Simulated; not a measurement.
These are results of DFT PBE, scalar-relativistic, plane waves, PAW, and for the lanthanide a 4f-in-core norm-conserving potential, in the program, not measurements. Settings: cutoff 690 eV, Γ-centred meshes spaced at most about 0.3 Å⁻¹, and about 0.25 Å⁻¹ or finer for metals (2π included), Gaussian smearing. No spin polarisation.

The zero of energy is the elements' standard structures at the same level (O₂ as a molecule); no fitted shifts are applied.

Temperature and zero-point effects are left out. Larger cells and other orderings weren't all tried, so the list isn't exhaustive. An odd number of valence electrons (the lanthanide is held trivalent, its 4f shell in the core) allows no gap without spin; another valence of the lanthanide, a larger cell or a magnetic state could open one.

A search for TbGa2O3 gave 4 distinct relaxed structures. Coordination counts O atoms around Ga and Tb (those within 1.25 times the shortest such distance or 1.15 times the sum of covalent radii, 1.27 where that leaves under three; a plus sign parts nearer from farther groups; the shortest distance is added where it exceeds 1.18 times the sum of covalent radii). Cells relaxed within their symmetry can be saddle points.

Q: Which structure of TbGa2O3 came out lowest?

A: The one with space group P4/mmm (No. 123), reached from: random cell. It has a = 3.202 Å, c = 8.385 Å, 14.3 Å³/atom, no gap on the mesh. Around Tb lie 6 O at 2.26–2.33 Å; Ga has 4 O at 2.33 Å, 1 Ga at 2.62 Å and 1 O at 2.88 Å; O on a site of symmetry 4mm is surrounded by 1 Tb at 2.33 Å and 4 Ga at 2.33 Å; O on a site of symmetry 4/mmm has 4 Tb at 2.26 Å. Its energy over the elements is −1.79 eV/atom. Whether it is stable depends on the other phases of the system, which aren't compared here. An observed structure of this formula, if there is one, may be missing.

```cif
data_structure
_symmetry_space_group_name_H-M 'P4/mmm'
_symmetry_Int_Tables_number 123
_cell_length_a 3.2023
_cell_length_b 3.2023
_cell_length_c 8.3846
_cell_angle_alpha 90.000
_cell_angle_beta 90.000
_cell_angle_gamma 90.000
_cell_volume 85.98
loop_
_atom_site_label
_atom_site_type_symbol
_atom_site_symmetry_multiplicity
_atom_site_Wyckoff_symbol
_atom_site_fract_x
_atom_site_fract_y
_atom_site_fract_z
_atom_site_occupancy
Tb1 Tb 1 d 0.50000 0.50000 0.50000 1
Ga1 Ga 2 g 0.00000 0.00000 0.15646 1
O1 O 2 h 0.50000 0.50000 0.22250 1
O2 O 1 b 0.00000 0.00000 0.50000 1
```

Q: How much higher is the C2/m structure with 15.3 Å³/atom and coordination Tb 6, Ga 5 from 2.3 Å (reached from: Li2HfO3 type (C2/m))?

A: 88 meV/atom. It has no gap on its mesh.

Q: How much higher is the P-3m1 structure with 14.7 Å³/atom and coordination Tb 6, Ga 1+3 (reached from: Li3HoSb2 type (P-3m1))?

A: 104 meV/atom. It has no gap on its mesh.

Some structure types and database cells were kept out of the candidates from the start, so a known form may be missing.

The lanthanide is trivalent by construction, without f bands, f moments or other valences. The reference runs of the other elements, and any phases without the lanthanide, used 420 eV, which shifts energies against them by under 10 meV/atom. The lanthanide's reference is the lowest of its hcp, dhcp and fcc cells.
